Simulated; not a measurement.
Computed with DFT PBE, scalar-relativistic, plane waves, PAW. All cells share a 420 eV cutoff and Γ-centred k meshes spaced at most about 0.3 Å⁻¹ (about 0.25 or finer for metals, 2π included). No spin polarisation.

All energies are static (0 K, no zero-point motion).

Task: Which of these relaxed structures of As₂Pb is the lowest in energy?
A.

```
CELL_PARAMETERS angstrom
3.90272 0.00000 0.00000
0.00000 3.90272 0.00000
0.00000 0.00000 5.50289
ATOMIC_POSITIONS crystal
As 0.50000 0.50000 0.70822
As 0.50000 0.50000 0.29178
Pb 0.00000 0.00000 0.00000
```

B.

```
CELL_PARAMETERS angstrom
3.80314 0.00000 0.00000
0.00000 3.80314 0.00000
0.00000 0.00000 10.49905
ATOMIC_POSITIONS crystal
As 0.00000 0.00000 0.00000
As 0.50000 0.50000 0.00000
As 0.50000 0.00000 0.54321
As 0.00000 0.50000 0.45679
Pb 0.50000 0.00000 0.25441
Pb 0.00000 0.50000 0.74559
```

C.

```
CELL_PARAMETERS angstrom
4.66485 0.00000 0.00000
-2.33243 4.03988 0.00000
0.00000 0.00000 3.99573
ATOMIC_POSITIONS crystal
As 0.33333 0.66667 0.50000
As 0.66667 0.33333 0.50000
Pb 0.00000 0.00000 0.00000
```

Result: B. The next of these, A, lies 58 meV/atom higher. Forms: B P4/nmm; A P4/mmm; C AlB2 type, P6/mmm. Counting As atoms around Pb (those within 1.25 times the shortest such distance or 1.15 times the sum of covalent radii; the shortest distance is added where it exceeds 1.18 times the sum of covalent radii): B has Pb 9; A has Pb 8 from 3.2 Å; C has Pb 12 from 3.4 Å. A holds As–As pairs (shortest 2.29 Å) (bonds between like non-metal atoms; other contacts aren't counted). All come from invented guesses. Shaken at random and relaxed again, A came back. Even the lowest of the cells shown lies +0.14 eV/atom against the elements.

The k mesh leaves some 4 meV/atom of noise in the energy of each metallic cell. Spin–orbit coupling, which can matter for Pb, is left out. Cells without such a test can be saddle points. Some structure types and database cells were kept out of the candidates from the start, so a known form may be missing.
